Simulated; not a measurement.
Computed with DFT PBE, scalar-relativistic, plane waves, PAW. Settings: cutoff 420 eV, Γ-centred meshes spaced at most about 0.3 Å⁻¹, and about 0.25 Å⁻¹ or finer for metals (2π included), Gaussian smearing. No spin polarisation.

All energies are static (0 K, no zero-point motion).

**Question.** Which of these relaxed structures of GeSb2Te4 is the lowest in energy?
A. Space group R-3m (No. 166), trigonal, a = 4.326 Å, c = 39.466 Å. Around Ge lie 6 Te at 2.99 Å; Sb has 3 Te at 3.04 Å and 3 Sb at 3.23 Å; Te on its first site is surrounded by 3 Sb at 3.04 Å and 3 Te at 3.31 Å; around Te on its second site lie 3 Ge at 2.99 Å and 3 Te at 3.31 Å.
B. Space group I4/mmm (No. 139), tetragonal, a = 6.133 Å, c = 12.139 Å. Ge is surrounded by 6 Te at 3.02–3.07 Å; around Sb lie 6 Te at 3.03–3.07 Å; Te on a site of symmetry 4mm has 1 Ge at 3.02 Å and 4 Sb at 3.07 Å; Te on a site of symmetry mmm is surrounded by 2 Sb at 3.03 Å and 2 Ge at 3.07 Å.
C. Space group R3m (No. 160), trigonal, a = 4.298 Å, c = 42.391 Å. Ge is surrounded by 3 Te at 2.85 Å and 3 Te at 3.32 Å; Sb on its first site is surrounded by 3 Te at 3.01 Å and 3 Te at 3.22 Å; Sb on its second site has 6 Te at 3.03–3.17 Å; Te on its first site is surrounded by 3 Ge at 2.85 Å; 3 more sites not described.
D. Space group P4/mmm (No. 123), tetragonal, a = 6.127 Å, c = 6.067 Å. Around Ge lie 6 Te at 3.03–3.06 Å; Sb has 6 Te at 3.03–3.06 Å; Te on a site of symmetry mmm has 2 Sb at 3.03 Å and 2 Ge at 3.06 Å; Te on a site of symmetry 4/mmm has 2 Ge at 3.03 Å and 4 Sb at 3.06 Å; 1 more site not described.

**Answer.** C. The next of these, A, lies 114 meV/atom higher. Counting all near atoms (for each partner element, those within 1.25 times its shortest distance or 1.15 times the sum of covalent radii, where it is the nearest in units of that sum or under 1.3; a plus sign parts groups by distance over the sum of covalent radii; a slash parts the counts of unlike sites): C has Ge 3+3, Sb 6, Te 3/3+3/6; A has Ge 6, Sb 6, Te 6/6+3; B has Ge 6, Sb 6, Te 4/5; D has Ge 6, Sb 6, Te 4/6. Origin: A, reached from a Materials Project cell; B and D, invented; C, reached from a Materials Project cell, among other starts. The lowest form computed isn't among them: it has space group R-3m (No. 166), 32.4 Å³/atom and lies 9 meV/atom below the best shown.

For metals, differences of a few meV/atom aren't resolved. No dispersion correction is applied, so the spacing and binding between layers, chains or molecules are poorly described (R3m), and this can change margins and order among such cells. These runs have no spin–orbit coupling, which can matter for Sb and Te. Cells relaxed within their symmetry can be saddle points. Some types were kept out of the candidates beforehand, so the set may lack a known form.
